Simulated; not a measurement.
Theory: DFT PBE, scalar-relativistic, plane waves, PAW. All cells share a 420 eV cutoff and Γ-centred k meshes spaced about 0.3 Å⁻¹ or finer (0.25 for metals, 2π included). No spin polarisation.

Temperature and zero-point effects are left out.

Compare these two cells of Ta₄Al, each relaxed at this level.

A.

Space group I4/m (No. 87). a = 7.196 Å, b = 7.196 Å, c = 3.483 Å, α = 90.00°, β = 90.00°, γ = 90.00°
| atom | site | symmetry | x | y | z |
| --- | --- | --- | --- | --- | --- |
| Ta | 8h | m.. | 0.8017 | 0.5961 | 0.0000 |
| Al | 2a | 4/m.. | 0.0000 | 0.0000 | 0.0000 |

B.

Space group I4/m (No. 87). a = 6.383 Å, b = 6.383 Å, c = 4.410 Å, α = 90.00°, β = 90.00°, γ = 90.00°
```
atom  site  symmetry       x       y       z
  Ta    8h       m.. 0.2044  0.3918  0.0000
  Al    2a     4/m.. 0.0000  0.0000  0.0000
```

Problem. Which form is favoured at zero pressure, and by what margin per atom?

Solution. A is lower, by 56 meV/atom. A has Ta and Al ordered on bcc sites, space group I4/m (No. 87), 18.0 Å³/atom and no gap on its mesh; B has Ta and Al ordered on fcc sites, space group I4/m (No. 87), 18.0 Å³/atom and no gap. Counting all near atoms (those within 1.25 times the shortest distance at each site; a plus sign parts nearer from farther groups), A has Ta 14, Al 8+6 and B has Ta 12, Al 12. Both come from trial cells of a structure search, whose lowest cell (I4/mmm, 17.7 Å³/atom) lies 63 meV/atom below the lower of the two.

Spin–orbit coupling, which can matter for Ta, is left out. With atoms moved at random, A came back. B had no clear such test and can be a saddle point. Some candidate types were left out of the draw beforehand, so a known form may be missing.

Cost: 3 of the runs behind this (PBE cell relaxation; inputs of 5 atoms) took 73 s to 3.9 min of wall time each, on one thread of Intel Xeon at 2.7 GHz. Launch command: `dft run input.yaml --threads 1 --pin off --max-ram 2560MiB --backend cpu --events-out ev --progress --plain --runs-dir out`. The hosts were shared, and the program was a development build.
